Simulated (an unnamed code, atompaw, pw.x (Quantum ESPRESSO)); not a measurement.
Equation-of-state test of one PAW (atompaw) potential (V (Z = 23))

atompaw 4.2.0.5 input, output lines left out:

```
V 23
GGA-PBE scalarrelativistic loggrid 1500 logderivrange -7 5 301
4 4 3 0 0 0
4 0 1.5
4 1 0
3 2 3.5
0 0 0
c
c
v
v
c
v
v
v
2
2.50 2.05 1.70 1.85
n
n
y
2.45
n
custom rrkj gramschmidtortho gaussian
bessel
1.55
1.45
1.40
1.55
2.50
2.50
```

Crystal test: fcc V in pw.x 7.5, no spin, 15³ k-points, Fermi–Dirac smearing 0.01 Ry, cutoffs 85/850 Ry. The reference is all-electron LAPW (unnamed code) with the same functional, mesh and smearing; V0 and B0 come from Birch–Murnaghan fits to the pressures at five volumes. Errors are pseudo minus all-electron; Δ is the rms difference of the E(V) curves that follow from these fits, minima aligned, over ±6 % about the mean V0. Mesh and smearing are coarse, so the numbers serve the comparison and aren't converged zero-temperature values; the lattice is a test structure that the element need not adopt.

All-electron: a0 = 3.820 Å (V0 = 13.94 Å³/atom), B0 = 173.4 GPa.

**Question.** How far does the potential miss the all-electron equation of state?

**Answer.** mean pressure error (GPa): +0.66; a0 (Å): 3.825; a0 error (%): +0.12; B0 error (%): -1.2; Δ (meV/atom): 2.0.

| V (Å³/atom) | P all-electron (GPa) | P pseudo (GPa) |
| --- | --- | --- |
| 13.271 | 9.40 | 10.12 |
| 13.620 | 4.23 | 4.85 |
| 13.969 | -0.35 | 0.32 |
| 14.318 | -4.40 | -3.75 |
| 14.667 | -7.98 | -7.35 |

**Question.** At the middle volume, how do free energy and pressure move when the wave cutoff is lowered (ecutrho held at 850 Ry)?

**Answer.**

```csv
cutoff (Ry),shift of F (meV/atom),shift of P (GPa)
38,+340.5,-20.20
51,+61.0,-0.77
68,+13.3,-0.89
```

Input at the middle volume:

```
&control
  calculation='scf', prefix='x', pseudo_dir='./', outdir='./tmp', tstress=.true., disk_io='none'
/
&system
  ibrav=0, nat=1, ntyp=1, ecutwfc=85, ecutrho=850, nbnd=14,
  occupations='smearing', smearing='fd', degauss=0.01
/
&electrons
  conv_thr=1e-09, mixing_beta=0.4, electron_maxstep=70
/
ATOMIC_SPECIES
V 1.0 V.UPF
CELL_PARAMETERS angstrom
  0.00000000 1.91151821 1.91151821
  1.91151821 0.00000000 1.91151821
  1.91151821 1.91151821 0.00000000
ATOMIC_POSITIONS crystal
V 0.0000 0.0000 0.0000
K_POINTS automatic
15 15 15 0 0 0
```

```bash
pw.x < V.scf.in > V.scf.out
```

Lines of the output:

```
Message from routine setup:
     using ibrav=0 with symmetry is DISCOURAGED, use correct ibrav instead
     lattice parameter (alat)  =       5.1085  a.u.
     unit-cell volume          =      94.2675 (a.u.)^3
     number of electrons       =        13.00
     number of Kohn-Sham states=           14
     kinetic-energy cutoff     =      85.0000  Ry
     charge density cutoff     =     850.0000  Ry
     scf convergence threshold =      1.0E-09
     Exchange-correlation= SLA PW PBX PBC
     number of k points=   120  Fermi-Dirac smearing, width (Ry)=  0.0100
     iteration #  1     ecut=    85.00 Ry     beta= 0.40
     c_bands:  1 eigenvalues not converged
     c_bands:  1 eigenvalues not converged
     total energy              =    -213.98672282 Ry
     estimated scf accuracy    <       0.12552242 Ry
     iteration #  2     ecut=    85.00 Ry     beta= 0.40
     total energy              =    -214.00916392 Ry
     estimated scf accuracy    <       0.00306915 Ry
     iteration #  3     ecut=    85.00 Ry     beta= 0.40
     c_bands:  3 eigenvalues not converged
     c_bands:  3 eigenvalues not converged
     c_bands:  3 eigenvalues not converged
     c_bands:  3 eigenvalues not converged
     c_bands:  2 eigenvalues not converged
     c_bands:  2 eigenvalues not converged
     [... 71 repeated lines left out ...]
     total energy              =    -214.01619817 Ry
     estimated scf accuracy    <       0.00158817 Ry
     iteration #  4     ecut=    85.00 Ry     beta= 0.40
     [... 39 repeated lines left out ...]
     total energy              =    -214.01727622 Ry
     estimated scf accuracy    <       0.00197245 Ry
     iteration #  5     ecut=    85.00 Ry     beta= 0.40
     [... 7 repeated lines left out ...]
     total energy              =    -214.01979764 Ry
     estimated scf accuracy    <       0.00041236 Ry
     iteration #  6     ecut=    85.00 Ry     beta= 0.40
     [... 7 repeated lines left out ...]
     total energy              =    -214.01733541 Ry
     estimated scf accuracy    <       0.01485386 Ry
     iteration #  7     ecut=    85.00 Ry     beta= 0.40
     [... 3 repeated lines left out ...]
     total energy              =    -214.01756241 Ry
     estimated scf accuracy    <       0.00001612 Ry
     iteration #  8     ecut=    85.00 Ry     beta= 0.40
     [... 5 repeated lines left out ...]
     total energy              =    -214.01762464 Ry
     estimated scf accuracy    <       0.00000482 Ry
     [... 3 iterations left out ...]
     iteration # 12     ecut=    85.00 Ry     beta= 0.40
     total energy              =    -214.01762513 Ry
     estimated scf accuracy    <       0.00000429 Ry
     iteration # 13     ecut=    85.00 Ry     beta= 0.40
     [... 2 repeated lines left out ...]
     total energy              =    -214.01762543 Ry
     estimated scf accuracy    <       0.00000004 Ry
     iteration # 14     ecut=    85.00 Ry     beta= 0.40
     [... 1 repeated lines left out ...]
     total energy              =    -214.01762560 Ry
     estimated scf accuracy    <       0.00000012 Ry
     iteration # 15     ecut=    85.00 Ry     beta= 0.40
     total energy              =    -214.01762552 Ry
     estimated scf accuracy    <       0.00000047 Ry
     iteration # 16     ecut=    85.00 Ry     beta= 0.40
     total energy              =    -214.01762550 Ry
     estimated scf accuracy    <       0.00000013 Ry
     iteration # 17     ecut=    85.00 Ry     beta= 0.40
     total energy              =    -214.01762548 Ry
     estimated scf accuracy    <       0.00000006 Ry
     iteration # 18     ecut=    85.00 Ry     beta= 0.40
     total energy              =    -214.01762549 Ry
     estimated scf accuracy    <          4.9E-09 Ry
     iteration # 19     ecut=    85.00 Ry     beta= 0.40
     the Fermi energy is    15.6734 ev
!    total energy              =    -214.01762549 Ry
     estimated scf accuracy    <          1.6E-10 Ry
     smearing contrib. (-TS)   =      -0.00802824 Ry
     convergence has been achieved in  19 iterations
          total   stress  (Ry/bohr**3)                   (kbar)     P=        3.17
     Message from routine punch:
     Nothing written, as per user request (disk_io='none')
```

The 8 pw.x runs together took about 12 min on one core of a shared server CPU.
